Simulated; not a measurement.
Equation of state of chromium, diamond

Computed with DFT, BLYP, plane waves (420 eV) with PAW, scalar-relativistic. (PAW data from PBE, frozen cores regenerated.)

The cell is scaled uniformly from the relaxed one, with fractional coordinates and shape fixed. Energies are extrapolated to zero smearing, pressures are those at the given smearing. Magnetic state: spin not included. It is not the lowest magnetic state of this structure.

```tsv
V (Å³/atom)	E − E₀ (meV/atom)	P (GPa)
15.263	82.7	15.00
15.957	33.1	8.98
16.651	7.0	4.05
17.345	0.1	0.00
18.038	9.0	-3.33
18.732	31.0	-6.08
19.426	63.7	-8.34
```

(1) Fit a third-order Birch-Murnaghan equation.

## Answers

(1) V₀ = 17.28 Å³/atom, B₀ = 92 GPa, B₀′ = 3.9.

Cost: 7 timed runs behind this (BLYP equation of state; inputs of 2 atoms) took 0.64 to 1 s of wall time each (median 0.9 s), on 2 threads of Intel Xeon 6975P-C (Granite Rapids). The hosts were shared, and the program was a development build.
